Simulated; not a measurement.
# Stability test of a Rb2Na cell

Theory: DFT PBE, scalar-relativistic, plane waves, PAW. Plane waves to 420 eV, a k mesh through Γ of 6×6×6 on the computed 6-atom cell and Gaussian smearing (0.10 eV); no spin polarisation.

The cell below (6 atoms, Fd-3m (No. 227)) is relaxed within its symmetry. It is a trial structure, and others of Rb2Na can lie lower.

```yaml
crystal:
  lattice:
    - [0.00000, 6.15775, 6.15775]
    - [6.15775, 0.00000, 6.15775]
    - [6.15775, 6.15775, 0.00000]
  atoms:
    - { symbol: Rb, position: [0.12500, 0.12500, 0.12500] }
    - { symbol: Rb, position: [0.62500, 0.12500, 0.12500] }
    - { symbol: Rb, position: [0.12500, 0.12500, 0.62500] }
    - { symbol: Rb, position: [0.12500, 0.62500, 0.12500] }
    - { symbol: Na, position: [0.50000, 0.50000, 0.50000] }
    - { symbol: Na, position: [0.75000, 0.75000, 0.75000] }
```

For the test it was strained at random by about 1.5 %, the atoms were moved at random (σ = 0.15 Å), and all was relaxed without symmetry on a coarse k mesh with 0.1 eV smearing.

For metals, differences of a few meV/atom aren't resolved.

Q: Does it come back?

A: It doesn't return. The energy falls by 107 meV/atom on that mesh, the volume changes by -7.6 %, and the end has space group P1 (No. 1) at a loose tolerance.

Cost: 3 runs of about 14 core-minutes in all, on Arm Neoverse V2 (shared hosts).